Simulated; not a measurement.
## O started on a Sr site in rocksalt SrO, 64 atoms, charge −1

All numbers come from an electronic-structure code (PAW, plane waves, no spin–orbit coupling) at the single k point (¼, ¼, ¼) without its symmetry partners. The atoms were relaxed with PBEsol in a fixed cell; other functionals are single points on those atoms unless said otherwise. The valence top and gap of the host come from its small cell on a dense mesh, with the band extrema sought between the mesh points, lined up by the mean potential, PBEsol gap 3.20 eV, HSE06 gap 4.79 eV. The charge correction uses an assumed dielectric constant of 14.5.

Cell: a = 10.245 Å, b = 10.245 Å, c = 10.245 Å, α = 90.00°, β = 90.00°, γ = 90.00°.

Nearest atoms after relaxation, from the placed atom (for vacancies from the middle of the vacant sites): O at 2.36 Å, O at 2.36 Å, O at 2.36 Å, Sr at 2.90 Å, Sr at 2.90 Å, Sr at 2.90 Å, O at 3.34 Å, O at 3.34 Å.

Chemical potentials μ are those of reference phases of the elements at zero temperature by the same functional (the usual solids, diamond for C, grey Sn, and the molecules H2, N2, O2, F2, Cl2, Br2 and S8).

```tsv
functional	E(defect) − E(host) − Σ nμ + q·E_VBM (eV)	monopole (eV)	alignment (eV)	formation energy at E_F = VBM (eV)	moment (μB)	wall time, shared host
PBEsol	8.92	0.14	0.07	9.13	3.0	15 s on NVIDIA GB300 (relaxation)
HSE06	10.52	0.14	0.07	10.73	3.0	51 s on NVIDIA GB300
```

Task: How does the monopole term follow by hand for this cubic cell?

Result: q²·α·e²/(4πε₀)/(2εL) with the Madelung constant α = 2.837 and e²/4πε₀ = 14.40 eV·Å: 1 × 2.837 × 14.40 / (2 × 14.5 × 10.245) = 0.14 eV.

HSE06 one-electron levels near the gap (the ten most localised at most), from the host's valence top, not corrected for the charge's images:

```csv
level (eV),spin,filling,atoms sharing it,element of the atom with most weight
-0.29,down,1.00,10.3,O
-0.11,down,1.00,4.1,O
-0.10,down,1.00,4.0,O
1.62,down,0.00,4.5,O
2.90,down,0.00,2.9,O
2.92,down,0.00,2.9,O
```

All elements are taken at their own reference at once; growth conditions shift these energies, within the limits that competing phases set.

One k point and a cell of this size can leave errors of several tenths of an eV in such numbers.
